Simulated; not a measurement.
## Band structure of BiSb

```
CELL_PARAMETERS angstrom
5.35984 0.00000 0.00000
-2.67992 4.64176 0.00000
0.00000 0.00000 6.87259
ATOMIC_POSITIONS crystal
Sb 0.33333 0.66667 0.97053
Sb 0.66667 0.33333 0.47053
Bi 0.33333 0.66667 0.40547
Bi 0.66667 0.33333 0.90547
```

Atom numbers follow the list: Sb1, Sb2, Bi3, Bi4.

The structure comes from a relaxation in the same program, started in the wurtzite type, and has space group P6_3mc. Whether it is a known phase or the ground state wasn't checked.

No spin–orbit coupling, which matters for the heavy atoms here.

The calculation used an electronic-structure code, DFT, PBE, all-electron LAPW, scalar-relativistic.

Sampling and basis: a Γ-centred 9×9×5 k mesh, Fermi–Dirac smearing of 0.08 eV, basis error target 1 meV/atom, no spin polarisation.

Points in fractions of the reciprocal vectors of this cell: Γ (0, 0, 0), M (0.5, 0, 0), K (0.333, 0.333, 0), A (0, 0, 0.5), L (0.5, 0, 0.5), H (0.333, 0.333, 0.5). The path joins them by straight lines in the order Γ–M–K–Γ–A–L–H–A–L; legs that retrace an earlier one aren't tabulated. Energies are in eV from the Fermi level.

(1) Is there a gap?

(2) List the levels between -8 and 6 eV at the symmetry points.

Results:

(1) None at this level of theory (metallic, semimetallic, or a small gap that the functional closes).

(2) 
Γ: -6.72, -4.23, -3.25 (×2), -1.79 (×2), -1.69, 0.04 (×2), 1.89 (×2), 2.16, 3.49, 4.61 (×2), 5.48
M: -4.12, -3.93, -3.10, -2.44, -2.20, -0.89, 1.51, 1.87, 2.94, 3.03, 3.88, 4.20, 4.21, 4.63, 4.68
K: -4.51, -3.60 (×2), -2.95, -0.30 (×2), 1.13 (×2), 1.79, 3.54 (×2), 3.57, 4.93, 5.46, 5.87
A: -7.79 (×2), -2.65 (×4), -2.16 (×2), 0.85 (×4), 1.57 (×2), 4.42 (×2)
L: -3.31 (×2), -2.36 (×2), -1.41 (×2), 0.31 (×2), 2.45 (×2), 3.07 (×2), 5.08 (×2)
H: -3.87 (×2), -1.88 (×2), -0.64 (×2), 0.75 (×2), 0.83 (×2), 3.60 (×2), 4.36 (×2)

Run time: the run behind this (4 atoms in its input) took 4.7 min (wall time) on one thread (processor not recorded). The program was a development build.
